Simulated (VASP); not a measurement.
Write the native input for VASP 6.6.1 that does the following.

| Property | Result |
| --- | --- |
| Task | single point |
| Functional | PBEsol |
| Potentials or basis | VASP PAW PBE potentials, release 64 (Cu, F) |
| Cutoff | 520 eV |
| k mesh | 7 × 7 × 5 |
| Occupations | gaussian, width 0.05 eV |
| Spin | collinear spin, ferromagnetic start |
| Starting moments | [0.6, 0.0, 0.0] μB |
| Hubbard terms | Cu d U = 2 eV |
| Further INCAR settings | ALGO = Normal; EDIFF = 1e-06 |

The structure of CuF2 lies in POSCAR:

```
CuF2
1.0
    2.5939458400     -1.5901404000      0.0000000000
    2.5939458400      1.5901404000      0.0000000000
   -0.0025537700      0.0000000000      3.6580075800
Cu F
1 2
Direct
    0.0000000000      0.0000000000      0.0000000000
    0.6879000000      0.6879000000      0.2889000000
    0.3121000000      0.3121000000      0.7111000000
```

The cell comes from a database or a generator and needn't be the stable form of this composition.

One way to write it, as run:

INCAR

```
SYSTEM = CuF2
ALGO = Normal ; EDIFF = 1E-6
ENCUT = 520 ; GGA = PS
ISIF = 2 ; ISMEAR = 0
ISPIN = 2 ; LASPH = .True.
LCHARG = .False. ; LDAU = .True.
LDAUJ = 0 0 ; LDAUL = 2 -1
LDAUPRINT = 1 ; LDAUTYPE = 2
LDAUU = 2 0 ; LMAXMIX = 4
LORBIT = 11 ; LREAL = .False.
LWAVE = .False. ; MAGMOM = 0.6 0 0
NELM = 60 ; PREC = Accurate
SIGMA = 0.05
```

KPOINTS

```
k-points
0
Gamma
  7 7 5
  0 0 0
```

Potentials or basis: VASP PAW PBE potentials, release 64 (Cu, F).

The run is started by

```bash
$ cat potpaw_PBE.64/Cu/POTCAR potpaw_PBE.64/F/POTCAR > POTCAR
$ mpirun -np 1 vasp_std > vasp.out
```

It gave:

```yaml
Pressure: 1.4 GPa
Largest_force: 1.781 eV/Å
Band_gap_on_the_k_mesh: 0.29 eV, indirect (least direct gap 0.72 eV)
Net_moment: 1.00 μB per cell
Site_moments: Cu +0.73; F +0.13 μB
Valence_electrons_inside_the_program's_atomic_spheres: Cu 9.67; F 6.05
```

Caveat: the PAW data sets were made with another functional, which shifts forces and pressure a little; an odd mesh through Γ misses points on the zone boundary, where band edges often lie; a cell with one magnetic atom can't hold antiferromagnetic order, which such compounds often take.

Wall time 27 s on 1 thread of Intel(R) Xeon(R) 6975P-C (Granite Rapids), on a shared host, peak memory 0.18 GiB.
